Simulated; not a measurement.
# A sheet of Ta$_{2}$CS$_{2}$ under strain

A free-standing layer, 5 atoms in a cell of 3.258 × 3.258 Å at 120° (terminated MXene, fcc type), 5.62 Å between its outer nuclei, built from a prototype, its stability not tested in these runs. The program: PBE+D3(BJ), PAW, 420 eV, 12×12×1 mesh. It is strained by x per cent equally along both axes, atoms relaxed; y is the tensile stress along x per length. The small cell can't ripple, as a free sheet would under compression.

```tsv
x (%)	y (N/m)	vacuum level over E_F (eV)
-4.0	-13.06	5.18
-2.0	-6.20	5.25
0.0	0.00	5.34
2.0	5.28	5.44
4.0	9.94	5.55
7.0	?	?
```

Task: Fit y = c1 x + c2 x² to the other rows, give the stiffness, and predict the missing row.

Result: Least squares on the rows shown. y = 2.8740 x − 0.098529 x². The stiffness C11 + C12 is 100 c1 = 287 N/m, and the parabola would peak at x = 15 %, far outside the rows, so that is no strength. At x = 7.0 the fit asked for gives 15.29 N/m. The run gave 15.70 N/m, so the fit is 0.41 N/m too low, 1.4 % of the span of the series, against an rms of 0.05 N/m on the fitted rows. The row lies outside the fitted range. With a term in x³ added, a fit to the same known rows predicts 15.39 N/m, which recovers part of the miss; the known rows don't hold the rest.

In the withheld run the vacuum level lies 5.70 eV over E_F. Spin–orbit coupling is left out, which can shift energies with elements as heavy as these.

Cost: 6 runs of about 15 core-minutes in all, on Arm Neoverse N1 (shared hosts).